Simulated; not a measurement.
All numbers below come from DFT PBE, scalar-relativistic, plane waves, PAW. Settings: cutoff 420 eV, Γ-centred meshes spaced at most about 0.3 Å⁻¹, and about 0.25 Å⁻¹ or finer for metals (2π included), Gaussian smearing. No spin polarisation.

Temperature and zero-point effects are left out.

Two forms of SrGe₂Mo₂ were relaxed alike.

A.

```
Sr Ge Mo
1.0
     3.41697    0.00000    0.00000
     0.00000    3.41697    0.00000
     0.00000    0.00000    9.05076
Sr Ge Mo
1 2 2
Direct
  0.00000 0.00000 0.00000
  0.50000 0.50000 0.26316
  0.50000 0.50000 0.73684
  0.00000 0.00000 0.62129
  0.00000 0.00000 0.37871
```

B.

```
Sr Ge Mo
1.0
     3.64667    0.00000    0.00000
     0.00000    3.64667    0.00000
     0.00000    0.00000   10.32633
Sr Ge Mo
1 2 2
Direct
  0.50000 0.50000 0.50000
  0.50000 0.50000 0.80345
  0.50000 0.50000 0.19655
  0.50000 0.00000 0.00000
  0.00000 0.50000 0.00000
```

Question: Which form is favoured at zero pressure, and by what margin per atom?

Answer: A is lower, by 0.37 eV/atom. A has space group P4/mmm (No. 123), 21.1 Å³/atom and no gap on its mesh; B has space group P4/mmm (No. 123), 27.5 Å³/atom and no gap. Counting Ge atoms around Mo and Sr (those within 1.25 times the shortest such distance or 1.15 times the sum of covalent radii, 1.27 where that leaves under three), A has Sr 8, Mo 4 and B has Sr 2, Mo 4. The denser one is the lower, and pressure would at first widen the difference. Even the lower one lies +0.07 eV/atom against the reference forms of the elements (uncorrected), so neither is stable at this level. In A, Sr is surrounded by 8 Ge at 3.39 Å, 4 Sr at 3.42 Å and 2 Mo at 3.43 Å; Ge has 4 Mo at 2.63 Å and 4 Sr at 3.39 Å; Mo is surrounded by 1 Mo at 2.20 Å, 4 Ge at 2.63 Å, 4 Mo at 3.42 Å and 1 Sr at 3.43 Å. In B, around Sr lie 2 Ge at 3.13 Å and 4 Sr at 3.65 Å; Ge is surrounded by 4 Mo at 2.73 Å and 1 Sr at 3.13 Å; around Mo lie 4 Mo at 2.58 Å and 4 Ge at 2.73 Å. Both come from invented guesses.

Cells relaxed within their symmetry can be saddle points.
